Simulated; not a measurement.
Molecular dynamics on a 2×2×1 supercell (16 atoms) of Ga2SbN (ordering on zincblende), relaxed with r2SCAN. Forces come from PBE: Langevin thermostat and barostat (NPT), 450 K, steps of 2 fs. Computed, non-magnetic; the trajectory is short and the cell small, so nothing here is a converged average. The structure comes from a prototype and may be hypothetical.

```yaml
crystal:
  lattice:
    - [7.1592272862, 0.0, 0.0]
    - [0.0, 7.1592272862, 0.0]
    - [0.0, 0.0, 5.8943730354]
  atoms:
    - { symbol: "N", position: [0.0, 0.0, 0.0] }
    - { symbol: Ga, position: [0.0, 0.25, 0.8374905269] }
    - { symbol: Sb, position: [0.25, 0.25, 0.5] }
    - { symbol: Ga, position: [0.25, 0.0, 0.1625094731] }
    - { symbol: "N", position: [0.0, 0.5, 0.0] }
    - { symbol: Ga, position: [0.0, 0.75, 0.8374905269] }
    - { symbol: Sb, position: [0.25, 0.75, 0.5] }
    - { symbol: Ga, position: [0.25, 0.5, 0.1625094731] }
    - { symbol: "N", position: [0.5, 0.0, 0.0] }
    - { symbol: Ga, position: [0.5, 0.25, 0.8374905269] }
    - { symbol: Sb, position: [0.75, 0.25, 0.5] }
    - { symbol: Ga, position: [0.75, 0.0, 0.1625094731] }
    - { symbol: "N", position: [0.5, 0.5, 0.0] }
    - { symbol: Ga, position: [0.5, 0.75, 0.8374905269] }
    - { symbol: Sb, position: [0.75, 0.75, 0.5] }
    - { symbol: Ga, position: [0.75, 0.5, 0.1625094731] }
kpoints:
  mp_grid: { grid: [2, 2, 2] }
hamiltonian:
  xc: pbe
scf:
  occupations: { method: fermi_dirac, width: 0.039 }
md:
  ensemble: npt_langevin
  temperature: 450
  timestep: 2.0
  n_steps: 40
  initial_velocities: maxwell_boltzmann
  seed: 2611
```

Command: `dft run input.yaml --threads 4 --pin off --max-ram 3686MiB --backend cpu --events-out ev --progress --plain --runs-dir out`. It took 3.5 min on 4 threads of Arm Neoverse V1 (shared host); peak host memory 1.3 GiB.

```tsv
step	t (fs)	T (K)	free energy F from step 0 (meV/atom)	kinetic energy (meV/atom)	pressure (GPa)	volume (Å³/atom)	largest force (eV/Å)
0	0	422	0.0	54.5	2.78	18.88	0.56
1	2	462	-0.2	59.7	2.83	18.88	0.64
2	4	430	0.2	55.6	2.84	18.88	0.70
3	6	416	0.9	53.8	2.85	18.88	0.75
4	8	402	1.7	52.0	2.84	18.89	0.80
5	10	422	2.6	54.6	2.80	18.92	0.85
6	12	441	3.5	57.0	2.74	18.95	0.88
7	14	379	4.6	49.0	2.57	18.99	0.92
8	16	354	5.9	45.7	2.40	19.04	0.95
9	18	314	7.1	40.5	2.19	19.09	0.97
10	20	280	8.1	36.2	1.98	19.15	0.99
11	22	260	9.0	33.6	1.78	19.20	1.01
12	24	259	9.8	33.5	1.57	19.26	1.04
13	26	256	10.6	33.1	1.37	19.32	1.07
14	28	258	11.3	33.4	1.15	19.38	1.11
15	30	272	11.7	35.2	0.95	19.44	1.13
16	32	291	11.8	37.6	0.74	19.50	1.15
17	34	307	11.8	39.7	0.54	19.56	1.16
18	36	331	11.7	42.8	0.38	19.61	1.17
19	38	311	11.6	40.2	0.21	19.65	1.25
20	40	297	11.7	38.5	0.07	19.69	1.38
21	42	305	11.6	39.5	-0.06	19.72	1.48
22	44	302	11.3	39.1	-0.18	19.76	1.54
23	46	301	10.9	39.0	-0.28	19.78	1.54
24	48	305	10.5	39.4	-0.36	19.81	1.49
25	50	289	10.3	37.3	-0.45	19.83	1.41
26	52	302	10.3	39.1	-0.50	19.85	1.32
27	54	314	10.5	40.5	-0.51	19.86	1.21
28	56	328	10.8	42.4	-0.48	19.86	1.15
29	58	345	11.2	44.6	-0.45	19.86	1.14
30	60	394	12.0	50.9	-0.38	19.86	1.13
31	62	439	13.4	56.7	-0.31	19.87	1.13
32	64	435	15.0	56.2	-0.28	19.87	1.20
33	66	413	16.8	53.4	-0.25	19.87	1.26
34	68	352	18.6	45.4	-0.26	19.87	1.28
35	70	317	20.2	41.0	-0.25	19.88	1.32
36	72	290	21.1	37.5	-0.24	19.87	1.41
37	74	279	21.3	36.0	-0.22	19.86	1.46
38	76	291	21.2	37.7	-0.17	19.85	1.48
39	78	322	21.1	41.6	-0.08	19.83	1.45
40	80	353	20.8	45.6	0.01	19.81	1.39
```

The temperature starts at 422 K, is lowest at step 13 (256 K, 26 fs) and ends at 353 K. The thermostat hasn't had time to restore it. The atoms start on their lattice sites with kinetic energy alone, so much of it first passes into potential energy.

Positions (Å) and forces (eV/Å) at step 40:
```
cell (Å): 7.275 0.000 0.000; 0.000 7.275 0.000; 0.000 0.000 5.989
N   -0.247   0.209  -0.004     0.413  -0.573   0.160
Ga   0.177   1.891   4.999    -0.515  -0.332   0.367
Sb   1.796   1.883   2.972     0.659  -0.074  -0.724
Ga   1.644  -0.101   0.861     0.168   0.557   0.219
N    0.109   3.615   0.008    -0.844   0.458  -0.908
Ga   0.301   5.584   5.164    -0.606   0.079  -0.117
Sb   1.728   5.340   2.912     0.464   0.024   0.187
Ga   1.888   3.693   0.709     0.980  -0.396   0.897
N    3.660   0.017   0.115    -0.057   0.395  -0.028
Ga   3.562   1.833   5.216    -0.289  -0.114  -0.426
Sb   5.435   1.903   3.038    -0.108   0.091   0.251
Ga   5.371   0.015   1.061     0.439   0.051   0.188
N    3.857   3.652   0.027     0.106   0.275   0.001
Ga   3.535   5.538   5.254    -0.056  -0.563  -0.842
Sb   5.451   5.437   3.090     0.169  -0.137  -0.014
Ga   5.684   3.615   0.872    -0.923   0.259   0.789
```
